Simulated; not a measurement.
Strain and the gap of ZrSSe (Janus 2H monolayer)

A free-standing Janus 2H monolayer of ZrSSe, relaxed with r2SCAN. The sheet's in-plane cell has a = 3.643 Å, b = 3.643 Å (γ = 120.0°), and its outermost atoms lie 3.23 Å apart along the normal. Zr is surrounded by 3 S at 2.58 Å and 3 Se at 2.72 Å; S is surrounded by 3 Zr at 2.58 Å; Se is surrounded by 3 Zr at 2.72 Å.

The axes x, y and z are those of this cell:
```
Zr S Se
1.0
     3.64348    0.00000    0.00000
    -1.82174    3.15535    0.00000
     0.00000    0.00000   31.13415
Zr S Se
1 1 1
Direct
  0.33333 0.66667 0.29157
  0.66667 0.33333 0.33970
  0.66667 0.33333 0.23595
```
The sheet repeats along a and b alone.

Unstrained: PBE gives an indirect gap of 0.885 eV, from Γ–K (0.36 of the way from Γ) to Γ–M (0.77 of the way from Γ); the least direct gap is 1.144 eV at Γ–K (0.60 of the way from Γ). r2SCAN gives an indirect gap of 1.187 eV, from Γ–K (0.36 of the way from Γ) to Γ–M (0.77 of the way from Γ); the least direct gap is 1.432 eV at Γ–K (0.60 of the way from Γ). The HSE06 gap is indirect, 1.664 eV (Γ–K (0.36 of the way from Γ) to Γ–M (0.77 of the way from Γ)), below the direct gap of 1.996 eV at Γ–K (0.60 of the way from Γ). Meshes: PBE 12×12×1, r2SCAN 12×12×1, HSE06 6×6×1. Strains are changes of length per length, and xy shears are angles. After each strain the atoms were relaxed again with r2SCAN within the symmetry that the strain leaves, so tilts or polar shifts that break it weren't tested; points keep the names that they have in the unstrained zone. Spin-unpolarised throughout. Whether this structure exists isn't addressed.

Changes of the least gap in eV (an overlap counts as a negative gap):

| strain | area change (%) | space group | PBE | r2SCAN | HSE06 | energy rise, r2SCAN (meV/atom) |
| --- | --- | --- | --- | --- | --- | --- |
| uniaxial +1.0 % along x | +1.0 | – | -0.013 | -0.014 | – | 1.0 |
| xy shear, engineering strain (angle) -2.0 % | 0.0 | – | -0.043 | -0.046 | – | 1.3 |
| in-plane biaxial -4.0 % | -7.8 | – | -0.139 | -0.135 | -0.247 | 47.8 |
| uniaxial +0.5 % along y | +0.5 | – | -0.013 | -0.013 | – | 0.3 |

Uniaxial +1.0 % along x, other directions held. r2SCAN: the gap goes from 1.187 to 1.173 eV (-0.014 eV); the edges go from Γ–K (0.36) → Γ–M (0.77) to Γ–K (0.36) → (0.385, 0.005, 0). Stress change with r2SCAN, compression positive: xx -0.83, yy -0.31 N/m.

Xy shear, engineering strain (angle) -2.0 %. r2SCAN: the gap goes from 1.187 to 1.141 eV (-0.046 eV); the edges go from Γ–K (0.36) → Γ–M (0.77) to Γ–K (0.36) → (0.391, -0.385, 0). Stress change with r2SCAN, compression positive: xx -0.01, yy +0.03, xy +0.54 N/m.

In-plane biaxial -4.0 %. HSE06: the gap goes from 1.664 to 1.417 eV (-0.247 eV); the edges go from Γ–K (0.36) → Γ–M (0.77) to Γ → Γ–M (0.75). Stress change with r2SCAN, compression positive: xx +5.38, yy +5.38 N/m.

Uniaxial +0.5 % along y, other directions held. r2SCAN: the gap goes from 1.187 to 1.174 eV (-0.013 eV). Stress change with r2SCAN, compression positive: xx -0.15, yy -0.43 N/m.

Spin-orbit coupling is left out.

Where an edge lies off the special points, it is a point of the mesh or the k point where a search put PBE's edge or least direct gap, reused for the other functionals, whose own edges may lie a little apart.

Coordinates of k points refer to the reciprocal vectors of the primitive cell of the runs.

The meshes of the hybrids are coarse, so their gaps aren't converged to the digits shown.

Wall-clock times with 3 atoms in the input: PBE single point (5 runs), 12 to 36 s each; r2SCAN single point (5 runs), 25 to 80 s each; HSE06 single point (2 runs), 5 to 6.5 min each. They ran on 4 threads of Intel Xeon at 2.5 GHz (Skylake/Cascade Lake). Launch command: `dft run input.yaml --threads 4 --pin off --max-ram 5529MiB --backend cpu --events-out ev --progress --plain --runs-dir out`. This isn't a like-for-like benchmark. The hosts were shared, and the program was a development build.
